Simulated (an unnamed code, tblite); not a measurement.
SrCa$_{2}$Te$_{3}$: GFN1-xTB, run from Python

These are simulated results from tblite 0.8.0, not measurements. The cell was built from a prototype and was relaxed with r2SCAN in plane waves (unnamed code). It may be hypothetical. All runs are without spin polarisation.

Space group I4/mmm (No. 139), tetragonal; a = 4.599 Å, c = 19.450 Å in the conventional setting, 34.29 Å³ an atom. Sr has 6 Te at 3.25–3.31 Å; Te has 5 Ca at 3.17–3.25 Å and 1 Sr at 3.31 Å; Ca has 6 Te at 3.17–3.25 Å; Te has 2 Ca at 3.25 Å and 4 Sr at 3.25 Å.

tblite solves periodic systems at the zone centre alone, so the script builds a cluster of 2×2×1 conventional cells (48 atoms), which folds in a coarse mesh of k points.

Input script:

```python
import json
from ase import Atoms
from ase.build import make_supercell
from ase.units import Bohr, GPa, Hartree
from tblite.interface import Calculator

atoms = Atoms(['Sr', 'Te', 'Ca', 'Te', 'Ca', 'Te'],
              cell=[[-2.29964622, 2.29964622, 9.72479729], [2.29964622, -2.29964622, 9.72479729], [2.29964622, 2.29964622, -9.72479729]],
              scaled_positions=[[0.0, 0.0, 0.0], [0.830052596, 0.830052596, 0.0], [0.332827613, 0.332827613, 0.0], [0.169947404, 0.169947404, 0.0], [0.667172387, 0.667172387, 0.0], [0.5, 0.5, 0.0]],
              pbc=True)
cluster = make_supercell(atoms, [[0, 2, 2], [2, 0, 2], [1, 1, 0]])
calc = Calculator('GFN1-xTB', cluster.numbers, cluster.positions / Bohr, lattice=cluster.cell[:] / Bohr, periodic=cluster.pbc)
calc.set('temperature', 0.02 / Hartree)
calc.set('max-iter', 150)
res = calc.singlepoint()
levels = res.get('orbital-energies') * Hartree
nv = round(res.get('orbital-occupations').sum() / 2)
cells = len(cluster) // len(atoms)
out = {'energy_per_cell': res.get('energy') * Hartree / cells, 'homo': levels[nv - 1], 'lumo': levels[nv],
       'stress': (-res.get('virial') * Hartree / cluster.get_volume() / GPa).tolist(), 'charges': res.get('charges')[:len(atoms)].tolist(), 'electrons': 2 * nv / cells}
json.dump(out, open('results.json', 'w'))
for key, value in out.items():
    print(key, value)
```

Command: `python run.py`.

What it printed:

```
------------------------------------------------------------
  cycle        total energy    energy error   density error
------------------------------------------------------------
      1     -97.24041688490  -9.6994741E+01   8.3381016E-01
      2      5220.051740869   5.3172922E+03   3.1054217E+00
      3      3783.093905901  -1.4369578E+03   2.2806382E+00
      4     -79.69713011548  -3.8627910E+03   5.1310428E-01
      5      264.9330583504   3.4463019E+02   7.7105179E-01
      6     -56.40422277609  -3.2133728E+02   4.5972774E-01
      7     -70.40113835451  -1.3996916E+01   4.1036298E-01
      8     -84.70447601056  -1.4303338E+01   3.0535958E-01
      9     -85.44898065031  -7.4450464E-01   2.9313218E-01
     10     -96.37856429797  -1.0929584E+01   2.1308126E-01
     11     -101.0108440344  -4.6322797E+00   1.8790975E-01
     12     -109.0987193377  -8.0878753E+00   7.7009503E-02
     13     -110.4508115680  -1.3520922E+00   1.2821755E-02
     14     -110.4478352502   2.9763179E-03   7.8133493E-03
     15     -110.4515896374  -3.7543873E-03   4.1064723E-03
     16     -110.4517019834  -1.1234593E-04   2.7429208E-03
     17     -110.4498132483   1.8887351E-03   2.8005630E-03
     18     -110.4513336658  -1.5204175E-03   1.3986229E-03
     19     -110.4517327772  -3.9911144E-04   1.0325367E-03
     20     -110.4520073967  -2.7461942E-04   2.2445692E-04
     21     -110.4520308713  -2.3474587E-05   4.7381028E-05
     22     -110.4520313126  -4.4132757E-07   6.1043618E-06
------------------------------------------------------------

energy_per_cell -375.69410765276774
homo 47.99799322868936
lumo 51.360147288840146
stress [[-9.621064372005785, 0.0001529803678799935, -0.00017959030413405147], [0.00015298036788009972, -9.621064372004716, -0.00017959030467785695], [-0.00017959030413401274, -0.00017959030467789194, -16.651700724286787]]
charges [0.771295613091433, -0.6818390450670861, 0.7285114670206816, -0.6819051489450653, 0.7279881953007421, -0.8732020545379662]
electrons 24.0
```

The cycle table is in hartree for the whole cluster, and the lines after it are in eV (the energy for one cell). The printed stress is in GPa and positive in compression, and the pressure is its mean diagonal.

GFN1-xTB gives a gap of 3.36 eV. On the same cell, plane-wave PBE (unnamed code, 8×8×8 k points and the special points) gives a gap of 1.62 eV and r2SCAN a gap of 2.03 eV; on shared hosts these took about 34 and 76 core-seconds on the 6-atom cell. Spin-orbit coupling, left out in all these runs, can cut or reorder the gap by tenths of an eV, up to about 1 eV with Pb or Bi. xTB was fitted to molecules, so gaps, charges and pressures of solids can be far off, and the gap also depends on the size of the cluster.

The same script was run on cells scaled at fixed shape and fractional coordinates:

| volume (Å³/atom) | energy (meV/atom) | pressure (GPa, positive in compression) | gap (eV) |
| --- | --- | --- | --- |
| 30.17 | -299.1 | -11.08 | 4.02 |
| 32.23 | -152.3 | -11.73 | 3.68 |
| 34.29 | 0.0 | -11.96 | 3.36 |
| 36.34 | 154.2 | -12.02 | 3.07 |
| 38.40 | 308.3 | -11.96 | 2.77 |

The minimum lies beyond the smallest of these volumes.

xTB was fitted mostly to molecules, and a small cluster samples few k points, so gaps, pressures and kinks along a curve can be far from a solid's.

No spin-orbit coupling is included; it can move band edges with weight on the heavy atoms by tenths of an eV.
